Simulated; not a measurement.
**ScAs (rocksalt): equation of state**

One table from this session's results is given with a row withheld; the runs are named, their logs left out.

Program: an electronic-structure code. Level of theory: DFT PBE, scalar-relativistic, plane waves, PAW. These are calculated values, not measurements.

### The starting structure

Symmetry: Fm-3m, No. 225, cubic system. The conventional cell has a = 5.484 Å, b = 5.484 Å, c = 5.484 Å, α = 90.00°, β = 90.00°, γ = 90.00°. Sc (site symmetry m-3m) has 6 As at 2.74 Å as nearest neighbours. As (site symmetry m-3m) is surrounded by 6 Sc at 2.74 Å.

As a file:

```
CELL_PARAMETERS angstrom
0.00000 2.74183 2.74183
2.74183 0.00000 2.74183
2.74183 2.74183 0.00000
ATOMIC_POSITIONS crystal
Sc 0.50000 0.50000 0.50000
As 0.00000 0.00000 0.00000
```

An earlier run at PBE left this cell at 20.612 Å³/atom and 0.00 GPa (10×10×10 mesh).

Volume factors to run: 0.980, 1.020, 0.960, 1.040, 1.070, 1.100, 0.945.

The first run:

Contents of input.yaml:

```yaml
crystal:
  lattice:
    - [0.0, 2.7234303563, 2.7234303563]
    - [2.7234303563, 0.0, 2.7234303563]
    - [2.7234303563, 2.7234303563, 0.0]
  atoms:
    - { symbol: Sc, position: [0.5, 0.5, 0.5] }
    - { symbol: As, position: [0.0, 0.0, 0.0] }
basis:
  ecutwfc: 420
  ecutrho_ratio: 4
kpoints:
  mp_grid: { grid: [10, 10, 10] }
hamiltonian:
  xc: pbe
scf:
  occupations: { method: gaussian, width: 0.05 }
output:
  forces: true
  stress: true
  eigenvalues: true
```

Command:

```bash
> dft run input.yaml --threads 2 --pin off --max-ram 2662MiB --backend cpu --events-out ev --progress --plain --runs-dir out
```

Steps of the session up to this table: Volume × 0.980; Scaling the volume by 1.020; Volume × 0.960; Scaling the volume by 1.040; Scaling the volume by 1.070; Scaling the volume by 1.100; At 0.945 of the relaxed volume.

One table of the session follows, with a row left open; its other results are not shown here.

It belongs to the step «The fit». 

| volume (Å³/atom) | energy (meV/atom) | pressure (GPa) |
| --- | --- | --- |
| 19.478 | 18.16 | 5.36 |
| 19.788 | 9.38 | 3.75 |
| 20.200 | ? | ? |
| 20.612 | 0.00 | 0.00 |
| 21.024 | 2.08 | -1.62 |
| 21.437 | 8.13 | -3.09 |
| 22.055 | 23.90 | -5.04 |
| 22.673 | 46.65 | -6.71 |

**Question.** Estimate the row for volume (Å³/atom) = 20.200.

Worked estimate for «energy (meV/atom)». A straight line through the neighbours (19.788, 9.38) and (20.612, 0.00) gives 9.38 + (0.00 − 9.38) × (20.200 − 19.788) / (20.612 − 19.788) = 4.69; a parabola fitted to 4 rows on both sides gives 2.34.

The run gave: energy (meV/atom): 2.29; pressure (GPa): 1.78. In «energy (meV/atom)» the line misses by +2.40 and the parabola by +0.05.

Cost: 8 of the runs behind this (PBE single point; inputs of 2 atoms) took 1 to 9.1 s of wall time each (median 1.1 s), on 2 threads of Arm Neoverse V1. The hosts were shared, so the times are rough. The program was a development build.
